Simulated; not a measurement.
## Structure relaxation of Sr3Ti

All numbers below come from an electronic-structure code, DFT PBE, scalar-relativistic, plane waves, PAW. Cutoff 420 eV, Γ-centred k mesh, Gaussian smearing, no spin polarisation in the final step.

This is the end of a relaxation of cell and atoms.

```yaml
crystal:
  lattice:
    - [6.96533, 0.00000, 0.00000]
    - [0.00000, 6.96533, 0.00000]
    - [0.00000, 0.00000, 6.96533]
  atoms:
    - { symbol: Sr, position: [0.00000, 0.50000, 0.25000] }
    - { symbol: Sr, position: [0.00000, 0.50000, 0.75000] }
    - { symbol: Sr, position: [0.25000, 0.00000, 0.50000] }
    - { symbol: Sr, position: [0.75000, 0.00000, 0.50000] }
    - { symbol: Sr, position: [0.50000, 0.75000, 0.00000] }
    - { symbol: Sr, position: [0.50000, 0.25000, 0.00000] }
    - { symbol: Ti, position: [0.00000, 0.00000, 0.00000] }
    - { symbol: Ti, position: [0.50000, 0.50000, 0.50000] }
```

Formation energies are uncorrected and refer to the elements' standard structures at the same level.

What space group does it have?

Pm-3n (No. 223). Conventional cell: a = 6.965 Å. Around Sr lie 2 Sr at 3.48 Å, 4 Ti at 3.89 Å and 8 Sr at 4.27 Å; around Ti lie 12 Sr at 3.89 Å.

How far does it lie from the elements in energy?

0.71 eV/atom.

Is it a metal?

Yes, bands cross the Fermi level on the 6×6×6 mesh.

The final run used a 6×6×6 mesh on its 8-atom cell and 0.10 eV smearing. The k mesh leaves about 4 meV/atom of noise in metals. The cell came from a trial start, so Sr3Ti may not exist in this structure.

Cost: 3 runs of about 2.4 core-minutes in all, on Intel Xeon Platinum 8488C (Sapphire Rapids) (shared hosts).